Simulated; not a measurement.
**Property card for ZnCd$_{3}$S$_{4}$**

All numbers below come from an electronic-structure code, DFT PBE, scalar-relativistic, plane waves, PAW.

Cutoff 420 eV; k points 8×8×8 on the computed 8-atom cell (Γ-centred); Gaussian smearing, width 0.02 eV; no spin polarisation.

The structure is relaxed at this level of theory with its symmetry kept, and needn't be the ground state of this composition.

```cif
data_structure
_symmetry_space_group_name_H-M 'I-42m'
_symmetry_Int_Tables_number 121
_cell_length_a 5.8052
_cell_length_b 5.8052
_cell_length_c 11.5847
_cell_angle_alpha 90.000
_cell_angle_beta 90.000
_cell_angle_gamma 90.000
_cell_volume 390.40
loop_
_atom_site_label
_atom_site_type_symbol
_atom_site_symmetry_multiplicity
_atom_site_Wyckoff_symbol
_atom_site_fract_x
_atom_site_fract_y
_atom_site_fract_z
_atom_site_occupancy
Zn1 Zn 2 b 0.50000 0.50000 0.00000 1
Cd1 Cd 4 d 0.00000 0.50000 0.25000 1
Cd2 Cd 2 a 0.00000 0.00000 0.00000 1
S1 S 8 i 0.73523 0.26477 0.11859 1
```

Task: Formation energy from the elements' standard states (uncorrected)?

Result: -0.693 eV/atom.

Task: Kohn–Sham band gap?

Result: 1.20 eV.

Task: Orbital (Löwdin) character of the top 1 eV of the valence band?

Result: S 3p 90 %.

Task: Orbital (Löwdin) character of the lowest 1 eV of the conduction band?

Result: Cd 5s 46 %, S 3s 21 %, S 3p 20 %, Zn 4s 10 %.

Task: Bader charge by site (e)?

Result: Zn (1 in the cell) 0.89, Cd (2 in the cell) 0.85, Cd (1 in the cell) 0.86, S (4 in the cell) -0.86.

The cell was found from a structure generator's guess, not taken from experiment. Kohn–Sham gaps at this level usually fall short of measured ones. Löwdin shares on free-atom orbitals overweight diffuse shells in the empty bands.

Wall time of the runs with 8 atoms in the input, where recorded: PBE cell relaxation, 2 min; PBE single point, 5.1 min. They ran on one thread of Intel Xeon Platinum 8488C (Sapphire Rapids). Launch command: `dft run input.yaml --threads 1 --pin off --max-ram 2560MiB --backend cpu --events-out ev --progress --plain --runs-dir out`. The times give a sense of scale, and aren't a controlled comparison. The hosts were shared, so the times are rough. The program was a development build.
